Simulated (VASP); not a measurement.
# Al2GaN3 (Imm2) in VASP: notebook, part 2 of 2

VASP 6.6.1. The steps go on from the part before.

### Step 3. Relaxation of cell and atoms, PBE

The input, INCAR:

```
PREC     = Accurate       # precision mode
ENCUT    = 520            # plane-wave cutoff, eV
EDIFF    = 1E-7           # SCF threshold, eV
ISMEAR   = 0              # smearing method
SIGMA    = 0.03           # smearing width, eV
LREAL    = False          # projectors in reciprocal space
LASPH    = True           # aspherical terms in the spheres
NELM     = 120            # most SCF steps
ALGO     = Normal         # electronic algorithm
ISIF     = 3              # what is computed and relaxed
LWAVE    = False          # write WAVECAR
LCHARG   = False          # write CHGCAR
GGA      = PE             # functional
IBRION   = 2              # ionic algorithm
NSW      = 60             # ionic steps
EDIFFG   = -0.005         # ionic threshold
POTIM    = 0.3            # step
KPAR     = 4
```

The input, KPOINTS:

```
Automatic mesh
0
Gamma
  10 10 10
```

The input, POSCAR:

```
Al2GaN3                                 
1.0
   -1.5738332464      4.7207982626      2.2234553895
    1.5738332464     -4.7207982626      2.2234553895
    1.5738332464      4.7207982626     -2.2234553895
  Al              Ga              N             
     2     1     3
Direct
     0.6673617279946644    0.9996705781606687    0.6676911498340028
     0.3319794283266659    0.9996705781606687    0.3323088501659971
     0.0002479630563079    0.0002479630563079    0.0000000000000000
     0.0859158152340095    0.2570895107754462    0.8288263044585634
     0.4282632063168756    0.2570895107754462    0.1711736955414366
     0.7358947790714682    0.2358947790714682    0.5000000000000000
```

Potentials or basis: VASP PAW PBE potentials, release 64 (Al, Ga_d, N).

Command:

```bash
$ cat potpaw_PBE.64/Al/POTCAR potpaw_PBE.64/Ga_d/POTCAR potpaw_PBE.64/N/POTCAR > POTCAR
$ mpirun -np 4 vasp_std > vasp.out
```

OUTCAR:

```text
PREC = Accurate
   ENCUT = 520
   EDIFF = 1E-7
   ISMEAR = 0
   LREAL = False
   LASPH = True
   NELM = 120
   ISIF = 3
   GGA = PE
   IBRION = 2
   NSW = 60
   EDIFFG = -0.005
   POTIM = 0.3

 ion  position               nearest neighbor table
   1  0.667  1.000  0.668-   6 1.90   4 1.90   5 1.91   5 1.91   2 3.14   2 3.14   2 3.14   2 3.14
                             3 3.14   2 3.17
   2  0.332  1.000  0.332-   6 1.90   5 1.90   4 1.91   4 1.91   1 3.14   1 3.14   1 3.14   1 3.14
                             3 3.14   1 3.17
   3  0.000  0.000  0.000-   6 1.96   6 1.96   4 1.98   5 1.98   1 3.14   2 3.14
   4  0.086  0.257  0.829-   1 1.90   2 1.91   2 1.91   3 1.98
   5  0.428  0.257  0.171-   2 1.90   1 1.91   1 1.91   3 1.98
   6  0.736  0.236  0.500-   2 1.90   1 1.90   3 1.96   3 1.96

  LATTYP: Found a body centered orthorhombic cell.
 ALAT       =     3.1476664928
 B/A-ratio  =     1.4127642777
 C/A-ratio  =     2.9995542878

  Lattice vectors:

 A1 = (   1.5738332464,  -4.7207982626,  -2.2234553895)
 A2 = (  -1.5738332464,  -4.7207982626,   2.2234553895)
 A3 = (  -1.5738332464,   4.7207982626,  -2.2234553895)

Analysis of symmetry for initial positions (statically):
=====================================================================
 Subroutine PRICEL returns:
 Original cell was already a primitive cell.

 Routine SETGRP: Setting up the symmetry group for a
 body centered orthorhombic supercell.

 Subroutine GETGRP returns: Found  4 space group operations
 (whereof  4 operations were pure point group operations)
 out of a pool of  8 trial point group operations.

The static configuration has the point symmetry C_2v.

Analysis of symmetry for dynamics (positions and initial velocities):
=====================================================================
 Subroutine PRICEL returns:
[... 194 lines left out ...]
      1.57383      3.10465     -1.08020        -0.000000      0.000311      0.004776
      0.00000      1.61615      1.14325         0.000000     -0.000311      0.004776
      0.00000      4.72080      1.04900         0.000000     -0.000000     -0.005958
 -----------------------------------------------------------------------------------
    total drift:                               -0.000001      0.000002     -0.000175

  FREE ENERGIE OF THE ION-ELECTRON SYSTEM (eV)
  ---------------------------------------------------
  free  energy   TOTEN  =       -41.8432602759 eV

  energy  without entropy=      -41.8432602759  energy(sigma->0) =      -41.84326028

--------------------------------------- Ionic step        2  -------------------------------------------

 number of electron      34.0000001 magnetization

 Free energy of the ion-electron system (eV)
  ---------------------------------------------------
  ext. energy  EPLUGINS =         0.00000000
  ---------------------------------------------------
  free energy    TOTEN  =       -41.84326495 eV

  energy without entropy =      -41.84326495  energy(sigma->0) =      -41.84326495

 E-fermi :   5.6963     XC(G=0): -11.0892

 val. band max:        5.5159731527   @ k =   0.0000   0.0000   0.0000
 cond. band min:       8.5864918644   @ k =   0.0000   0.0000   0.0000
 fundamental gap:      3.0705187116
 Fermi energy:         5.6963019155

 k-point     1 :       0.0000    0.0000    0.0000
  band No.  band energies     occupation
      1      -9.6566      2.00000
      2      -8.3231      2.00000
      3      -8.0865      2.00000
      4      -7.3899      2.00000
      5      -7.3259      2.00000
      6      -7.2439      2.00000
[... 565 lines left out ...]
     20      11.6341      0.00000
     21      14.2443      0.00000

 [... further k-points ...]
[... 5 lines left out ...]
  --------------------------------------------------------------------------------------
  -------------------------------------------------------------------------------------
  Total        0.0131774      0.0119230      0.0022027      0.0000000      0.0000000      0.0000000
  in kB        0.3195680      0.2891464      0.0534186      0.0000000      0.0000000      0.0000000
  external PRESSURE =       0.2207110 kB  Pullay stress =       0.0000000 kB

 VOLUME and BASIS-vectors are now :
 -----------------------------------------------------------------------------
  energy-cutoff  :      520.00
  volume of cell :       66.07
      direct lattice vectors                 reciprocal lattice vectors
    -1.573742658  4.720636479  2.223219702     0.000000000  0.105917921  0.224899051
     1.573742658 -4.720636479  2.223219702     0.317713953  0.000000000  0.224899051
     1.573742658  4.720636479 -2.223219702     0.317713953  0.105917921  0.000000000

 POSITION                                       TOTAL-FORCE (eV/Angst)
 -----------------------------------------------------------------------------------
      1.57374      1.58310      2.22182        -0.000000     -0.000288      0.001233
      1.57374     -1.58310      2.22182        -0.000000      0.000288      0.001233
      1.57374      4.72064     -2.22235         0.000000      0.000000     -0.003293
      1.57374      3.10455     -1.07995        -0.000000      0.000518      0.001722
     -0.00000      1.61609      1.14327         0.000000     -0.000518      0.001722
     -0.00000      4.72064      1.04872         0.000000      0.000000     -0.002616
 -----------------------------------------------------------------------------------
    total drift:                               -0.000001      0.000002      0.000196

  FREE ENERGIE OF THE ION-ELECTRON SYSTEM (eV)
  ---------------------------------------------------
  free  energy   TOTEN  =       -41.8432649533 eV

  energy  without entropy=      -41.8432649533  energy(sigma->0) =      -41.84326495

 reached required accuracy - stopping structural energy minimisation
```

OSZICAR:

```text
N       E                     dE             d eps       ncg     rms          rms(c)
DAV:   1     0.268427094237E+03    0.26843E+03   -0.16623E+04  7662   0.214E+03
DAV:   2    -0.138162972365E+02   -0.28224E+03   -0.26912E+03  8833   0.476E+02
DAV:   3    -0.473488833562E+02   -0.33533E+02   -0.32961E+02  8591   0.138E+02
DAV:   4    -0.486281738374E+02   -0.12793E+01   -0.12743E+01  9648   0.302E+01
[... 13 lines left out ...]
DAV:   1    -0.418432710930E+02   -0.10830E-04   -0.63942E-04  9612   0.332E-01    0.175E-02
DAV:   2    -0.418432660370E+02    0.50561E-05   -0.33693E-05 10040   0.133E-01    0.749E-03
DAV:   3    -0.418432649792E+02    0.10577E-05   -0.34898E-06 10220   0.494E-02    0.258E-03
DAV:   4    -0.418432649661E+02    0.13085E-07   -0.18339E-06  8417   0.102E-02    0.134E-03
DAV:   5    -0.418432649533E+02    0.12807E-07   -0.66224E-08  4341   0.293E-03
   2 F= -.41843265E+02 E0= -.41843265E+02  d E =-.467739E-05
```

Wall time 87 s (4 MPI ranks of Intel Xeon 6975P-C (Granite Rapids), shared host); peak memory 0.45 GiB.

Results:

| Quantity | Value |
| --- | --- |
| Free energy | -41.8433 eV |
| Relaxed volume | 11.01 Å³/atom |
| Relaxed cell | a = 5.450 Å, b = 5.450 Å, c = 5.450 Å, α = 146.43°, β = 59.97°, γ = 131.85° |
| Space group after relaxing (to 0.05 Å) | Imm2 (No. 44) |
| Energy gained by relaxing | 0.0 meV/atom |
| Ionic steps | 2 |
| Pressure after relaxing | 0.0 GPa |
| Largest force after relaxing | 0.003 eV/Å |
| Band gap on the k mesh | 3.07 eV, direct |

Forces in eV/Å, atoms in the order of the input:
```
Al   0.000  0.000  0.001
Al   0.000  0.000  0.001
Ga   0.000  0.000 -0.003
N    0.000  0.001  0.002
N    0.000 -0.001  0.002
N    0.000  0.000 -0.003
```

Final structure:
```
Al Ga N
1.0
    -1.57374    4.72064    2.22322
     1.57374   -4.72064    2.22322
     1.57374    4.72064   -2.22322
Al Ga N
2 1 3
Direct
  0.66736 0.99969 0.66768
  0.33201 0.99969 0.33232
  0.00020 0.00020 0.00000
  0.08595 0.25712 0.82883
  0.42829 0.25712 0.17117
  0.73586 0.23586 0.50000
```

Levels at points of the mesh, in eV from the valence-band top:
| k point | band 15 | band 16 | band 17 | band 18 | band 19 | band 20 |
| --- | --- | --- | --- | --- | --- | --- |
| (0.00, 0.00, 0.00) | -0.08 | -0.04 | 0.00 | 3.07 | 5.74 | 6.16 |
| (0.50, 0.00, 0.00) | -1.01 | -0.61 | -0.51 | 5.50 | 5.97 | 6.48 |
| (0.00, 0.50, 0.00) | -1.83 | -0.65 | -0.63 | 5.87 | 6.43 | 6.46 |
| (0.50, 0.50, 0.00) | -2.06 | -1.46 | -1.42 | 3.33 | 6.11 | 6.22 |
| (0.50, 0.50, 0.50) | -1.38 | -0.45 | -0.05 | 3.38 | 5.52 | 6.19 |

### Step 4. Single point, r2SCAN

The input, INCAR:

```
PREC = Accurate
ENCUT = 520
EDIFF = 1E-6
ISMEAR = 0
SIGMA = 0.03
LREAL = F
LASPH = T
NELM = 150
ALGO = Normal
ISIF = 2
LWAVE = F
LCHARG = F
METAGGA = R2SCAN
LMIXTAU = T
KPAR = 4
```

The input, KPOINTS:

```
regular mesh
0
Gamma
  10 10 10
```

The input, POSCAR:

```
Al2GaN3                                 
1.0
   -1.5737426576      4.7206364792      2.2232197016
    1.5737426576     -4.7206364792      2.2232197016
    1.5737426576      4.7206364792     -2.2232197016
  Al              Ga              N             
     2     1     3
Direct
     0.6673638802480178    0.9996852811969617    0.6676785990510633
     0.3320066821459055    0.9996852811969617    0.3323214009489368
     0.0001951579095520    0.0001951579095520    1.0000000000000000
     0.0859478602457980    0.2571206010404252    0.8288272592053728
     0.4282933418350524    0.2571206010404252    0.1711727407946272
     0.7358559976156731    0.2358559976156731    0.5000000000000000
```

Command:

```bash
$ cat potpaw_PBE.64/Al/POTCAR potpaw_PBE.64/Ga_d/POTCAR potpaw_PBE.64/N/POTCAR > POTCAR
$ mpirun -np 4 vasp_std > vasp.out
```

It took 4.8 min on 4 MPI ranks of Intel Xeon 6975P-C (Granite Rapids), shared host; peak memory 0.43 GiB.

Results (log left out):

| Property | Result |
| --- | --- |
| Free energy | -60.2373 eV |
| Pressure | -5.0 GPa |
| Largest force | 0.023 eV/Å |
| Band gap on the k mesh | 3.62 eV, direct |

Forces on the atoms (eV/Å):
```
Al   0.000 -0.008  0.004
Al   0.000  0.008  0.004
Ga   0.000  0.000  0.002
N    0.000  0.014 -0.017
N    0.000 -0.014 -0.017
N    0.000  0.000  0.023
```

Levels at points of the mesh, in eV from the valence-band top:
```csv
k point,band 15,band 16,band 17,band 18,band 19,band 20
"(0.00, 0.00, 0.00)",-0.09,-0.05,0.00,3.62,6.38,6.77
"(0.50, 0.00, 0.00)",-1.05,-0.62,-0.51,6.09,6.61,7.20
"(0.00, 0.50, 0.00)",-1.87,-0.67,-0.65,6.53,7.06,7.08
"(0.50, 0.50, 0.00)",-2.12,-1.50,-1.43,3.86,6.71,6.86
"(0.50, 0.50, 0.50)",-1.39,-0.49,-0.04,3.91,6.10,6.87
```

Caveat: the PAW data sets were made with another functional, which shifts forces and pressure a little. r2SCAN opens gaps a little over a GGA but as a rule still falls short of measured ones.
